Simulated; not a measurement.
**NaNbF6: a bulk modulus from differences**

The structure comes from a generated guess, relaxed at this level; another structure or a mixture of phases may lie lower.

Computed with DFT PBE, scalar-relativistic, plane waves, PAW. Plane waves to 420 eV, a 6×6×4 mesh through Γ for the 8-atom cell and 0.02 eV Gaussian smearing; no spin polarisation.

```
Na Nb F
1.0
     5.32045    0.00000    0.00000
    -2.66023    4.60765    0.00000
     0.00000    0.00000    5.51647
Na Nb F
1 1 6
Direct
  0.33333 0.66667 0.50000
  0.66667 0.33333 0.00000
  0.96424 0.37349 0.22038
  0.62651 0.59074 0.22038
  0.40926 0.03576 0.22038
  0.96424 0.37349 0.77962
  0.62651 0.59074 0.77962
  0.40926 0.03576 0.77962
```

The cell was set to several volumes, with shape and atoms relaxed at each where symmetry leaves them free. Pressure is positive in compression, and energies count from the lowest row.

```tsv
row	V (Å³/atom)	P (GPa)	ΔE (meV/atom)	gap on mesh (eV)
1	14.876	1.56	7.4	4.91
2	15.383	0.94	3.5	4.92
3	15.890	?	?	?
4	16.397	0.19	0.2	4.93
5	16.904	-0.03	0.0	4.94
6	17.412	-0.25	0.4	4.95
7	17.919	-0.29	1.2	4.95
8	18.595	-0.44	2.6	4.95
```

Q: Find B = −V·ΔP/ΔV from rows 4 and 6 and from rows 1 and 2, and from the two its slope B′ and its value B0 at zero pressure.

A: Rows 4 and 6 give −(16.397 + 17.412)/2 × (-0.25 − (0.19))/(17.412 − 16.397) = 7.3 GPa at a mean pressure of -0.03 GPa. Rows 1 and 2 give −(14.876 + 15.383)/2 × (0.94 − (1.56))/(15.383 − 14.876) = 18.5 GPa at a mean pressure of 1.25 GPa. So B′ = (18.5 − 7.3)/(1.25 − (-0.03)) = 8.75 and B0 = 7.3 − 8.75 × (-0.03) = 7.6 GPa. A third-order Birch–Murnaghan fit to all the energies gives B0 = 6.7 GPa and B′ = 10.8.

Q: Estimate the pressure and energy of row 3.

A: From row 5, V0 = 16.904 × (1 + (-0.03)/7.6) = 16.837 Å³/atom. Murnaghan's form P = (B0/B′)·[(V0/V)^B′ − 1] gives (7.6/8.75) × [(16.837/15.890)^8.75 − 1] = 0.57 GPa; the computed pressure is 0.54 GPa, so the estimate is off by +0.03 GPa. The work of compression from row 4, with the mean of the two pressures, gives ΔE = 0.2 + (0.57 + 0.19)/2 × (16.397 − 15.890)/160.2 × 1000 = 1.4 meV/atom (1 eV/Å³ = 160.2 GPa); the computed value is 1.3 meV/atom.

Q: Fit the gap against pressure through the other rows and estimate it at the computed pressure of row 3.

A: Over the 7 rows the mean pressure is 0.2400 GPa and the mean gap is 4.936 eV. The sums of products of deviations are S_xx = 3.291 and S_xy = -0.0701, so the slope is -0.0701/3.291 = -0.0213 (r = -0.97, rms misfit 0.00 eV). At 0.54 GPa the line gives 4.936 + (-0.0213) × (0.54 − 0.2400) = 4.93 eV. The computed value is 4.92 eV, so the line is off by +0.01 eV, no more than the largest miss among the fitted rows (0.01 eV).

Kohn–Sham gaps at this level usually fall short of measured ones. All volumes keep the k mesh of the relaxed cell. A later test with randomly moved atoms came back to the same energy, though modes that don't fit the test's cell weren't probed.

Wall-clock times with 8 atoms in the input, where recorded: PBE fixed-volume relaxation (7 runs), 42 to 86 s each; PBE cell relaxation, 1.9 min. They ran on one thread of Arm Neoverse V2. Launch command: `dft run input.yaml --threads 1 --pin off --max-ram 2560MiB --backend cpu --events-out ev --progress --plain --runs-dir out`. Each time covers all that its run computed. The hosts were shared with other jobs. The program was a development build.
